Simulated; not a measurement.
**NiPt3: one candidate of a structure search**

Where does this trial cell of NiPt3 go when cell and atoms are let free?

Method: DFT PBE, scalar-relativistic, plane waves, PAW.

2 further runs of the same task are left out: 1 that didn't finish, 1 set aside as unsound or not needed.

### Step 1. The starting structure

Symmetry: P4/mmm, No. 123, tetragonal system. Conventional cell: a = 2.743 Å, b = 2.743 Å, c = 7.757 Å, α = 90.00°, β = 90.00°, γ = 90.00°. Ni (site symmetry 4/mmm) is surrounded by 8 Pt at 2.74 Å and 4 Ni at 2.74 Å. Pt (site symmetry 4mm) is surrounded by 4 Ni at 2.74 Å and 8 Pt at 2.74 Å. Around Pt (site symmetry 4/mmm) lie 12 Pt at 2.74 Å.

Structure file:

```
Ni Pt
1.0
     2.74265    0.00000    0.00000
     0.00000    2.74265    0.00000
     0.00000    0.00000    7.75738
Ni Pt
1 3
Cartesian
  0.0000 0.0000 0.0000
  1.3713 1.3713 1.9393
  0.0000 0.0000 3.8787
  1.3713 1.3713 5.8180
```

The start is an ordering of an alloy on its end members' structure types: elements ordered on the sites of the Rh type, Ni/Pt on Rh (P4/mmm, No. 123).

### Step 2. Probe: one point on a coarse mesh

File input.yaml:

```yaml
crystal:
  lattice:
    - [2.74264629, 0.0, 0.0]
    - [0.0, 2.74264629, 0.0]
    - [0.0, 0.0, 7.75737515]
  atoms:
    - { symbol: Ni, position: [0.0, 0.0, 0.0], spin: 2.0 }
    - { symbol: Pt, position: [0.5, 0.5, 0.25] }
    - { symbol: Pt, position: [0.0, 0.0, 0.5] }
    - { symbol: Pt, position: [0.5, 0.5, 0.75] }
basis:
  ecutwfc: 420
kpoints:
  mp_grid: { grid: [6, 6, 2] }
hamiltonian:
  xc: pbe
scf:
  occupations: { method: gaussian, width: 0.1 }
  lower_state_search: "off"
output:
  forces: true
  stress: true
  eigenvalues: true
  populations: true
magnetization:
  spin_polarized: true
```

Launch:

```
$ dft run input.yaml --threads 1 --pin off --max-ram 2560MiB --backend cpu --events-out ev --progress --plain --runs-dir out
```

Standard output, cut to the lines that bear on the results:

```text
[...]
SCF converged after 22 iterations
Magnetization: 1.5985 μB (36.7992 up, 35.2008 down)
Absolute magnetization: 1.7061 μB (∫|ρ↑−ρ↓|, with the PAW one-centre terms)
Spin contamination: 0.0315 ħ² per cell (⟨S²⟩ above its minimum at these occupations)
Per-site moments (μB) at R_I (Å): [(0.8561528158230076, 1.131341593879717), (0.27202245366757727, 1.131341593879717), (0.24000622657995718, 1.1313415938797167), (0.27202245366757694, 1.1313415938797167)]
Free energy (F): -43408.807615 eV
[...]
E sigma→0 (E₀):  -43408.790503 eV
Entropy (-TS):   -0.034224 eV (-8.556 meV/atom)
Fermi energy:    21.284517 eV
[...]
--- Forces (eV/Å), atoms counted from 1 ---
  atom   1  Ni    -0.00000000     0.00000000     0.00000000
  atom   2  Pt     0.00000000     0.00000000    -1.72521588
  atom   3  Pt    -0.00000000     0.00000000     0.00000000
  atom   4  Pt     0.00000000     0.00000000     1.72521588
[...]
--- Stress (GPa, compression-positive) ---
        2.456208       0.000000       0.000000
        0.000000       2.456208       0.000000
        0.000000       0.000000       1.837310
  P = ⅓ Tr σ = 2.2499 GPa (22.499 kbar)
--- Band table (eV; the first three rows and the last of 40) ---
[...]
--- Löwdin populations: 4 sites ---
  site symbol       q [e]    m [muB]
     0     Ni     17.5909     0.8305
     1     Pt     17.9287     0.2814
     2     Pt     17.8561     0.2419
     3     Pt     17.9287     0.2814
  spilling = 0.009663 (of n_electrons = 72.000000)
```

It took 4.5 s on 1 thread of AMD EPYC 9R45 (Zen 5), shared host; peak memory 0.42 GiB.

Site by site:

```csv
atom,moment in the atom's sphere (μB),Löwdin electrons
Ni1,0.86,17.59
Pt2,0.27,17.93
Pt3,0.24,17.86
Pt4,0.27,17.93
```

The Löwdin counts miss 0.70 of the 72 electrons, which the atomic orbitals do not span, so they are no charges.

Read-out: pressure 2.2 GPa, largest force 1.73 eV/Å, gap on this mesh none (metal). A cheap, loose relaxation comes first.

### Step 3. Coarse relaxation

Edit input.yaml of step 2 so:

```diff
@@ -26 +26,6 @@
   spin_polarized: true
+relax:
+  adjacent_minimum: "off"
+  f_tol: 0.04
+  max_steps: 70
+  cell: { stress_tol: 0.4 }
```

Launch:

```
$ dft run input.yaml --threads 1 --pin off --max-ram 2560MiB --backend cpu --events-out ev --progress --plain --runs-dir out
```

Standard output:

```text
Warning: RAYON_NUM_THREADS=1 ignored (pool sized by the plan → 1); use --threads N
Engine: dft, x86_64-unknown-linux-gnu
Pseudopotentials: kind: paw
Pseudopotential: Ni, paw, valence charge 18, recommended cutoff 420 eV (normal), Ni.paw
Pseudopotential: Pt, paw, valence charge 18, recommended cutoff 420 eV (normal), Pt.paw
Functional definition: PBE
  parameter kappa = 0.804
  parameter beta = 0.06672455060314922
  exchange = pbe_x(kappa = kappa, mu = beta*pi^2/3)
  correlation = pbe_c(beta = beta)
Crystal: 4 atoms, lattice volume = 58.352 Å³
Basis set: ecut = 420 eV, 1165 PW (Γ), exchange–correlation on 40×40×108 points (8 copies of the dense FFT grid, shifted against one another)
Bands: 45, of which v1, the nominal top of the filled ones, is band 36 counted from 1 (35 counted from 0)
Symmetry: 16 space group operations
Space group: P4/mmm (ITA 123), of the structure as read, at distance tolerance 3.9e-5 Å
Magnetic group: BNS 123.339 (UNI 999), of the structure as read, at distance tolerance 3.9e-5 Å
k-points: 20 of 72
Non-local potential: Ni, projectors of the file, l = 0: 3, l = 1: 2, l = 2: 3, l = 3: 1
Non-local potential: Pt, projectors of the file, l = 0: 3, l = 1: 2, l = 2: 2, l = 3: 1
PAW form: soft (Blöchl's): semilocal exchange-correlation on the pseudo side does not see the compensation charge
PAW one-centre angular grid: Ni, 590 points (default); XC on 64 Gauss nodes
PAW one-centre angular grid: Pt, 590 points (default); XC on 64 Gauss nodes
Initial density: superposition of atomic densities (chi_scale 0.1, normalization cell)
Starting moments: Σ|m| = 2 μB on 1 of 4 sites
Initial wavefunctions: pseudopotential atomic-orbital guess
Functional: x = pbe(κ = 0.804, μ = 0.2195149727645171), c = pbe(β = 0.06672455060314922)
SCF iter   1: F=—  HF=-43413.655870 eV  |F-HF|=—  |Δ(HF+E_count)|=         —  Δρ=2.24e-1 (↑6.48e-2 ↓2.24e-1)  dr2=5.88e1  dr2_m=6.59e0  M=0.202 μB ∫|m|=0.266 μB  β_m=0.30  ethr=3.10e-3  ⟨swp⟩=5.8  Hψ=5943  notcnv=0  defer=24
preconditioner: auto → Kerker (q_TF=auto, 2.826 Å⁻¹)  [metal: Δε(μ)=0.011 eV  Ē_g=9.760 eV  σ=0.100 eV  W_gap=0.06  n_scr=26 (ndim 8)  ℏωp=30.7 eV  f_vac=0.000  D(μ)=5.43/eV (n_scr^D=74)]
spin=Collinear: Kerker preconditioning applied to the charge; magnetization (m = ρ↑ − ρ↓) channel mixes plain (no charge-response kernel on spin).
SCF iter   2: F=—  HF=-43410.336398 eV  |F-HF|=—  |Δ(HF+E_count)|=    3.32e0  Δρ=1.13e-1 (↑9.83e-2 ↓1.13e-1)  dr2=1.87e1  dr2_m=1.04e-1  M=2.519 μB ∫|m|=2.592 μB  β_m=0.30  ethr=3.10e-3  ⟨swp⟩=3.2  Hψ=4031  notcnv=0  defer=110
SCF iter   3: F=—  HF=-43409.792632 eV  |F-HF|=—  |Δ(HF+E_count)|=   5.44e-1  Δρ=1.66e-1 (↑4.94e-2 ↓1.66e-1)  dr2=2.24e1  dr2_m=5.24e0  M=0.586 μB ∫|m|=0.716 μB  β_m=0.30  ethr=3.10e-3  ⟨swp⟩=2.3  Hψ=3826  notcnv=0  defer=110
SCF iter   4: F=—  HF=-43409.264130 eV  |F-HF|=—  |Δ(HF+E_count)|=   5.29e-1  Δρ=1.03e-1 (↑7.28e-2 ↓1.03e-1)  dr2=2.09e1  dr2_m=1.83e-1  M=2.611 μB ∫|m|=2.713 μB  β_m=0.30  ethr=3.10e-3  ⟨swp⟩=2.4  Hψ=3091  notcnv=0  defer=105
SCF iter   5: F=—  HF=-43408.725728 eV  |F-HF|=—  |Δ(HF+E_count)|=   5.38e-1  Δρ=1.13e-1 (↑4.17e-2 ↓1.13e-1)  dr2=4.90e0  dr2_m=3.15e0  M=1.275 μB ∫|m|=1.406 μB  β_m=0.30  ethr=3.10e-3  ⟨swp⟩=2.0  Hψ=2781  notcnv=0  defer=104
SCF iter   6: F=—  HF=-43408.618925 eV  |F-HF|=—  |Δ(HF+E_count)|=   1.07e-1  Δρ=6.95e-2 (↑4.26e-2 ↓6.95e-2)  dr2=6.47e-1  dr2_m=1.67e0  M=1.699 μB ∫|m|=1.840 μB  β_m=0.30  ethr=3.10e-3  ⟨swp⟩=1.2  Hψ=2018  notcnv=0  defer=102
SCF iter   7: F=—  HF=-43408.702695 eV  |F-HF|=—  |Δ(HF+E_count)|=   8.38e-2  Δρ=5.22e-2 (↑3.10e-2 ↓5.22e-2)  dr2=4.28e-1  dr2_m=9.21e-1  M=1.694 μB ∫|m|=1.828 μB  β_m=0.30  ethr=8.99e-4  ⟨swp⟩=1.8  Hψ=1874  notcnv=0  defer=103
Mixer restart at iter 7: flushing history
spin-set hold released at iteration 7 (the charge has settled, or the pull on large starting moments outlasts its swing): the magnetisation degrees of freedom join the quasi-Newton model from the next iteration; the mixer history was flushed
SCF iter   8: F=—  HF=-43408.771693 eV  |F-HF|=—  |Δ(HF+E_count)|=   6.90e-2  Δρ=3.01e-2 (↑3.01e-2 ↓8.43e-3)  dr2=8.58e-1  dr2_m=7.42e-2  M=2.052 μB ∫|m|=2.174 μB  β_m=0.32  ethr=5.95e-4  ⟨swp⟩=2.0  Hψ=2385  notcnv=0  defer=106
SCF iter   9: F=—  HF=-43408.902279 eV  |F-HF|=—  |Δ(HF+E_count)|=   1.31e-1  Δρ=9.43e-2 (↑1.51e-2 ↓9.43e-2)  dr2=5.41e0  dr2_m=1.51e0  M=1.321 μB ∫|m|=1.457 μB  β_m=0.03  ethr=5.95e-4  ⟨swp⟩=2.0  Hψ=2616  notcnv=0  defer=106  recentre
SCF iter  10: F=—  HF=-43408.757298 eV  |F-HF|=—  |Δ(HF+E_count)|=   1.45e-1  Δρ=2.39e-2 (↑2.39e-2 ↓1.76e-2)  dr2=1.58e-2  dr2_m=2.28e-1  M=1.833 μB ∫|m|=1.960 μB  β_m=0.07  ethr=5.95e-4  ⟨swp⟩=2.0  Hψ=2491  notcnv=0  defer=106
SCF iter  11: F=—  HF=-43408.788284 eV  |F-HF|=—  |Δ(HF+E_count)|=   3.10e-2  Δρ=1.61e-2 (↑1.52e-2 ↓1.61e-2)  dr2=2.38e-2  dr2_m=1.30e-1  M=1.739 μB ∫|m|=1.863 μB  β_m=0.19  ethr=2.20e-5  ⟨swp⟩=1.6  Hψ=2122  notcnv=0  defer=106
SCF iter  12: F=—  HF=-43408.808641 eV  |F-HF|=—  |Δ(HF+E_count)|=   2.04e-2  Δρ=5.98e-3 (↑4.40e-3 ↓5.98e-3)  dr2=3.13e-2  dr2_m=1.33e-2  M=1.612 μB ∫|m|=1.736 μB  β_m=0.28  ethr=2.20e-5  ⟨swp⟩=2.0  Hψ=2614  notcnv=0  defer=106
SCF iter  13: F=—  HF=-43408.805741 eV  |F-HF|=—  |Δ(HF+E_count)|=   2.90e-3  Δρ=3.16e-3 (↑3.16e-3 ↓2.37e-3)  dr2=3.63e-2  dr2_m=1.26e-3  M=1.543 μB ∫|m|=1.657 μB  β_m=0.31  ethr=2.20e-5  ⟨swp⟩=1.6  Hψ=2263  notcnv=0  defer=106
SCF iter  14: F=—  HF=-43408.807706 eV  |F-HF|=—  |Δ(HF+E_count)|=   1.97e-3  Δρ=1.57e-3 (↑3.85e-4 ↓1.57e-3)  dr2=1.00e-3  dr2_m=3.54e-4  M=1.606 μB ∫|m|=1.715 μB  β_m=0.61  ethr=2.20e-5  ⟨swp⟩=1.8  Hψ=1810  notcnv=0  defer=106
SCF iter  15: F=—  HF=-43408.807688 eV  |F-HF|=—  |Δ(HF+E_count)|=   1.76e-5  Δρ=6.35e-4 (↑5.57e-4 ↓6.35e-4)  dr2=4.79e-4  dr2_m=1.68e-4  M=1.605 μB ∫|m|=1.715 μB  β_m=0.64  ethr=1.39e-6  ⟨swp⟩=1.6  Hψ=1971  notcnv=0  defer=106
SCF iter  16: F=—  HF=-43408.807679 eV  |F-HF|=—  |Δ(HF+E_count)|=   9.29e-6  Δρ=1.10e-3 (↑2.80e-4 ↓1.10e-3)  dr2=1.25e-3  dr2_m=2.13e-4  M=1.598 μB ∫|m|=1.707 μB  β_m=0.58  ethr=6.66e-7  ⟨swp⟩=1.1  Hψ=1709  notcnv=0  defer=106
SCF iter  17: F=—  HF=-43408.807673 eV  |F-HF|=—  |Δ(HF+E_count)|=   5.63e-6  Δρ=1.09e-3 (↑2.21e-4 ↓1.09e-3)  dr2=1.15e-3  dr2_m=1.48e-4  M=1.595 μB ∫|m|=1.703 μB  β_m=0.44  ethr=6.66e-7  ⟨swp⟩=1.0  Hψ=1694  notcnv=0  defer=106
SCF iter  18: F=—  HF=-43408.807655 eV  |F-HF|=—  |Δ(HF+E_count)|=   1.83e-5  Δρ=3.59e-4 (↑1.10e-4 ↓3.59e-4)  dr2=1.38e-4  dr2_m=1.58e-5  M=1.598 μB ∫|m|=1.705 μB  β_m=0.50  ethr=6.66e-7  ⟨swp⟩=1.0  Hψ=1694  notcnv=0  defer=106
SCF iter  19: F=—  HF=-43408.807654 eV  |F-HF|=—  |Δ(HF+E_count)|=   9.60e-7  Δρ=1.48e-4 (↑4.48e-5 ↓1.48e-4)  dr2=2.21e-5  dr2_m=2.25e-6  M=1.598 μB ∫|m|=1.705 μB  β_m=0.63  ethr=1.92e-7  ⟨swp⟩=1.0  Hψ=1694  notcnv=0  defer=106
SCF iter  20: F=—  HF=-43408.807615 eV  |F-HF|=—  |Δ(HF+E_count)|=   3.93e-5  Δρ=4.58e-5 (↑6.94e-6 ↓4.58e-5)  dr2=1.76e-6  dr2_m=2.22e-7  M=1.599 μB ∫|m|=1.706 μB  β_m=0.82  ethr=3.07e-8  ⟨swp⟩=1.1  Hψ=1703  notcnv=0  defer=106
SCF iter  21: F=—  HF=-43408.807615 eV  |F-HF|=—  |Δ(HF+E_count)|=   4.15e-8  Δρ=2.05e-5 (↑3.37e-6 ↓2.05e-5)  dr2=4.44e-7  dr2_m=4.89e-8  M=1.599 μB ∫|m|=1.706 μB  β_m=0.86  ethr=2.44e-9  ⟨swp⟩=1.1  Hψ=1696  notcnv=0  defer=106
SCF iter  22: F=-43408.807615 eV  HF=-43408.807615 eV  |F-HF|=1.02e-10  |Δ(HF+E_count)|=   4.22e-9  Δρ=1.45e-6 (↑1.08e-6 ↓1.45e-6)  dr2=4.30e-10  dr2_m=6.35e-10  M=1.598 μB ∫|m|=1.706 μB  ethr=1.39e-10  ⟨swp⟩=8.7  Hψ=6959  notcnv=0
SCF 1 converged in 22 iterations: F = -43408.807615 eV  dr2 = 4.30e-10
relax step   1: F+E_penalty+E_count = -43408.80761479 eV  Δ(F+E_penalty+E_count) = +0.000e0 eV  max|allowed force component| = 1.725e0 eV/Å  Δτ_max = 0.0000 Å  P = +2.250 GPa  Ω = 58.352 Å³  (22 SCF iters, dr2 threshold 1.00e-7 eV, accepted)
[... 25 lines left out ...]
relax step   2: F+E_penalty+E_count = -43409.02740861 eV  Δ(F+E_penalty+E_count) = -2.198e-1 eV  max|allowed force component| = 4.401e-1 eV/Å  Δτ_max = 0.1950 Å  P = -5.018 GPa  Ω = 59.410 Å³  energy of the carried Pulay correction = -4.711e-4 eV  (14 SCF iters, dr2 threshold 4.00e-7 eV, accepted)
[... 20 lines left out ...]
relax step   3: F+E_penalty+E_count = -43409.08016150 eV  Δ(F+E_penalty+E_count) = -5.275e-2 eV  max|allowed force component| = 1.195e-1 eV/Å  Δτ_max = 0.0275 Å  P = +0.145 GPa  Ω = 57.899 Å³  energy of the carried Pulay correction = +2.043e-4 eV  (13 SCF iters, dr2 threshold 4.00e-7 eV, accepted)
[... 13 lines left out ...]
relax step   4: F+E_penalty+E_count = -43409.08256033 eV  Δ(F+E_penalty+E_count) = -2.399e-3 eV  max|allowed force component| = 4.651e-2 eV/Å  Δτ_max = 0.0121 Å  P = +0.056 GPa  Ω = 57.900 Å³  energy of the carried Pulay correction = +2.035e-4 eV  (8 SCF iters, dr2 threshold 4.00e-7 eV, accepted)
[... 14 lines left out ...]
relax step   5: F+E_penalty+E_count = -43409.08280817 eV  Δ(F+E_penalty+E_count) = -2.478e-4 eV  max|allowed force component| = 3.299e-3 eV/Å  Δτ_max = 0.0037 Å  P = +0.065 GPa  Ω = 57.890 Å³  energy of the carried Pulay correction = +2.082e-4 eV  (8 SCF iters, dr2 threshold 1.35e-7 eV, accepted)
[... 11 lines left out ...]
relax step   6: F+E_penalty+E_count = -43409.08252581 eV  Δ(F+E_penalty+E_count) = +2.824e-4 eV  max|allowed force component| = 3.369e-3 eV/Å  Δτ_max = 0.0000 Å  P = +0.070 GPa  Ω = 57.890 Å³  stress off target by 8.26e-2 GPa  SCF on the basis re-selected at this cell (its energy is not comparable with the rows above)  (7 SCF iters)
basis re-selected at this cell: Δ(F+E_penalty+E_count) = +2.824e-4 eV, ΔP = +0.005 GPa vs the last step (what re-selecting the basis moved, of the pressure what is left beyond the Pulay correction that the steps carried, after the strain that the cell walked since its last selection, with what the two solves' SCF thresholds leave and, on support functions, any second-order correction that the steps lacked; it is no measure of the basis error at this ecutwfc). This SCF's stress stands 8.26e-2 GPa from its target on what of the cell is left free (relax.cell.stress_tol is 4.00e-1 GPa) and its largest allowed force component is 3.37e-3 eV/Å (relax.f_tol is 4.00e-2 eV/Å): within both
SCF converged after 7 iterations
Magnetization: 1.5115 μB (36.7558 up, 35.2442 down)
Absolute magnetization: 1.6135 μB (∫|ρ↑−ρ↓|, with the PAW one-centre terms)
Spin contamination: 0.0324 ħ² per cell (⟨S²⟩ above its minimum at these occupations)
Per-site moments (μB) at R_I (Å): [(0.8055203458637402, 1.0791010278602184), (0.29394033113037743, 1.0791010278602184), (0.14782323268005224, 1.1401871528558232), (0.2939403311303775, 1.0791010278602189)]
Free energy (F): -43409.082526 eV
Harris-Foulkes:  -43409.082526 eV  (|F-HF|=1.02e-10)
Internal energy: -43409.058479 eV  (E = F + TS)
E sigma→0 (E₀):  -43409.070502 eV
Entropy (-TS):   -0.024047 eV (-6.012 meV/atom)
Fermi energy:    21.399691 eV
--- Per-component energies (eV) ---
  E_band       = -705.760746
  E_kinetic    = 2192.450956
  E_local      = -8270.668716  (includes V_loc(G=0)·N_el)
  E_nonlocal   = 1236.123730
  E_hartree    = 3272.861335
  E_xc         = -869.705610
  E_vxc        = -1017.287875  (∫ρ·V_xc dr)
  E_paw        = -29992.449273  (= ΣΔE_a)
  E_vpaw       = -1392.103163  (= ΣTr[D̂ρ^β])
  E_aug_tail   = 0.001093  (compensation charges beyond the density's cutoff)
  E_ewald      = -10977.671994
  E_smearing   = -0.024047  (= −TS)
  E_closure    = 0.000000  (closes the sum)
  Σ components = -43409.082526   (vs F -43409.082526, Δ=0.00e0)
--- Forces (eV/Å), atoms counted from 1 ---
  atom   1  Ni     0.00000000     0.00000000     0.00000000
  atom   2  Pt     0.00000000     0.00000000    -0.00336939
  atom   3  Pt     0.00000000     0.00000000     0.00000000
  atom   4  Pt     0.00000000     0.00000000     0.00336939
  max |Σ_I F_I| component: 0.00e0 eV/Å
--- Stress (GPa, compression-positive) ---
        0.082551       0.000000       0.000000
        0.000000       0.082551       0.000000
        0.000000       0.000000       0.044344
  P = ⅓ Tr σ = 0.0698 GPa (0.698 kbar)
--- Band table (eV; the first three rows and the last of 40) ---
  k-point 0 ↑: bands = ["-82.2351", "-77.0558", "-77.0552", "-76.8098", "-42.7336", "-42.5464", "-42.5464", "-31.3346", "-31.2825", "-31.1824", "-31.1824", "-31.1743", "-31.1743", "-30.9942", "-30.9074", "-30.9074", "11.7558", "14.1100", "14.5523", "15.3181", "15.7418", "16.1115", "16.8908", "18.1162", "18.1162", "18.7988", "18.8933", "19.1498", "19.3346", "19.3346", "19.4719", "19.4719", "19.6288", "20.2385", "20.5553", "20.6332", "21.3465", "21.5496", "21.5496", "24.0855", "30.8131", "32.8762", "32.8762", "37.2008", "37.6688"]
[... 3 lines left out ...]
--- Relaxed structure (5 steps of the walk, 5 accepted, 1 SCFs on fresh bases) ---
  F+E_penalty+E_count = -43409.08252581 eV   max|allowed force component| = 3.369e-3 eV/Å   (the final SCF, on the basis selected at the relaxed cell)
  cell:  # Å, volume = 57.8900 Å³
    - [2.7640900675292683, 6.809190621822641e-35, 0.0]
    - [1.7022976554556602e-35, 2.7640900675292683, 0.0]
    - [0.0, 0.0, 7.577036049394894]
  atoms:
    - { symbol: Ni, position: [1.0286366318033267e-37, -2.228712702240541e-37, 0.0] }
    - { symbol: Pt, position: [0.5, 0.5, 0.2294808479852371] }
    - { symbol: Pt, position: [-3.188773558590313e-36, -1.1829321265738257e-36, 0.49999999999999994] }
    - { symbol: Pt, position: [0.5, 0.5, 0.7705191520147627] }
--- Löwdin populations: 4 sites ---
  site symbol       q [e]    m [muB]
     0     Ni     17.5830     0.7833
     1     Pt     17.9188     0.3076
     2     Pt     17.8946     0.1455
     3     Pt     17.9188     0.3076
  spilling = 0.009511 (of n_electrons = 72.000000)
```

Run time: 18 s. Hardware: 1 thread of AMD EPYC 9R45 (Zen 5), shared host; peak memory 0.44 GiB.

Relaxation path:

```
step  energy from step 1 (eV/cell)  largest force component (eV/Å)  pressure (GPa)  volume (Å³)
   1                        0.0000                          1.7252            2.25        58.35
   2                       -0.2198                          0.4401           -5.02        59.41
   3                       -0.2725                          0.1195            0.15        57.90
   4                       -0.2749                          0.0465            0.06        57.90
   5                       -0.2752                          0.0033            0.06        57.89
   6                       -0.2749                          0.0034            0.07        57.89
```

Step 1 is the start. Step 6 repeats the geometry before it on a plane-wave basis chosen anew for that cell, so its energy need not be comparable with the rows above.

|  | before | after | change |
| --- | --- | --- | --- |
| a (Å) | 2.743 | 2.764 | +0.8 % |
| b (Å) | 2.743 | 2.764 | +0.8 % |
| c (Å) | 7.757 | 7.577 | -2.3 % |
| volume (Å³/atom) | 14.59 | 14.47 | -0.8 % |
| shortest distance (Å) | 2.743 | 2.616 | -4.6 % |
| space group (0.01 Å) | P4/mmm | P4/mmm | same |

The run keeps the 16 symmetry operations of the start, so it could not have lowered the symmetry.

Site by site:

| atom | moment in the atom's sphere (μB) | Löwdin electrons |
| --- | --- | --- |
| Ni1 | 0.81 | 17.58 |
| Pt2 | 0.29 | 17.92 |
| Pt3 | 0.15 | 17.89 |
| Pt4 | 0.29 | 17.92 |

The Löwdin counts miss 0.68 of the 72 electrons, which the atomic orbitals do not span, so they are no charges.

(Part 1 of 2 ends here.)
